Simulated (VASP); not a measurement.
Runs of VASP 6.6.1 on MnBr2. Symmetry: Fm-3m, No. 225, cubic system. Conventional cell: a = 6.687 Å, b = 6.687 Å, c = 6.687 Å, α = 90.00°, β = 90.00°, γ = 90.00°. Mn (site symmetry m-3m) is surrounded by 8 Br at 2.90 Å. Br (site symmetry -43m) has 4 Mn at 2.90 Å as nearest neighbours. The cell comes from a database or a generator and needn't be the stable form of this composition.

| cell | target pressure | gap on the mesh (eV) | pressure (GPa) | moment (μB) |
| --- | --- | --- | --- | --- |
| relaxed to 30 GPa | 30 GPa | none | 29.9 | 1.00 |
| relaxed to 5 GPa | 5 GPa | 1.28 | 5.0 | 5.00 |
| relaxed to 2 GPa | 2 GPa | (a) | 2.0 | 5.00 |
| relaxed to 10 GPa | 10 GPa | 1.03 | 10.0 | 5.00 |
| relaxed to 20 GPa | 20 GPa | none | 20.0 | 1.00 |

Alike in all rows: task relaxation of cell and atoms; level PBE; potentials or basis VASP PAW PBE potentials, release 64 (Mn_pv, Br); spin collinear, ferromagnetic start; k mesh 5 × 5 × 5; cutoff (eV) 600; smearing fermi-dirac 0.05 eV.

Estimate the missing entries.

(a) 1.44.

Caveats: the cell is relaxed towards a set pressure, so the enthalpy falls and the energy may rise; an odd mesh through Γ misses points on the zone boundary, where band edges often lie (some runs); the moment fell far below its start of 4 μB, so a state of higher moment may lie lower in energy (some runs); semilocal functionals often make such compounds metallic where correlation or magnetic order opens a gap, which also shifts bond lengths (some runs).

A k mesh can miss the band edges, and the runs leave out spin-orbit coupling on Br.

A gap of «none» marks a metal or a gap under the smearing width.

Run times: 5 timed runs behind this (PBE cell relaxation; inputs of 3 atoms) took 46 s to 4.1 min of wall time each (median 85 s), on one MPI rank of Intel Xeon 6975P-C (Granite Rapids). Launch command: `mpirun -np 1 vasp_std > vasp.out`. The hosts were shared with other jobs, which can slow a run.
